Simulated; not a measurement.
Theory: DFT PBE, scalar-relativistic, plane waves, PAW. All cells share a 420 eV cutoff and Γ-centred k meshes spaced at most about 0.3 Å⁻¹ (about 0.25 or finer for metals, 2π included). No spin polarisation in the final relaxations.

These are static total energies at zero pressure.

Two relaxed structures of CaGe3N:

A.

```xyz
5
Lattice="4.5302 0.0000 0.0000 0.0000 4.5302 0.0000 0.0000 0.0000 4.5302" Properties=species:S:1:pos:R:3 pbc="T T T"
Ca    0.0000    0.0000    0.0000
Ge    0.0000    2.2651    2.2651
Ge    2.2651    0.0000    2.2651
Ge    2.2651    2.2651    0.0000
N     2.2651    2.2651    2.2651
```

B.

```xyz
5
Lattice="4.2968 0.0000 0.0000 -2.1484 3.7211 0.0000 0.0000 0.0000 6.3648" Properties=species:S:1:pos:R:3 pbc="T T T"
Ca    0.0000    2.4808    0.0000
Ge    2.1484    1.2404    4.3892
Ge    2.1484    1.2404    1.9755
Ge    0.0000    2.4808    3.1824
N     0.0000    0.0000    3.1824
```

**Question.** Which is lower in energy, and by how much?

**Answer.** A is lower, by 287 meV/atom. A has the antiperovskite type, space group Pm-3m (No. 221), 18.6 Å³/atom and no gap on its mesh; B has space group P-6m2 (No. 187), 20.4 Å³/atom and no gap. Counting Ge or N atoms around Ca (for each partner element, those within 1.25 times its shortest distance or 1.15 times the sum of covalent radii, where it is the nearest in units of that sum or under 1.3), A has Ca 12 and B has Ca 8. B holds Ge–Ge pairs (shortest 2.41 Å); in A the shortest Ge–Ge distance is 3.20 Å. The denser one is the lower, and pressure would at first widen the difference. Even the lower one lies +0.37 eV/atom against the reference forms of the elements (uncorrected), so neither is stable at this level. Both come from invented guesses. A third cell relaxed alike, in Pm, lies 0.56 eV/atom below the lower of the two.

A magnetic state wasn't ruled out in cells without spin, among them Pm-3m. Cells relaxed within their symmetry can be saddle points.

Run times: 3 of the runs behind this (PBE cell relaxation; inputs of 5 atoms) took 25 s to 11 min of wall time each, on one thread of Intel Xeon at 2.7 GHz. Launch command: `dft run input.yaml --threads 1 --pin off --max-ram 2560MiB --backend cpu --events-out ev --progress --plain --runs-dir out`. The hosts were shared with other jobs. The program was a development build.
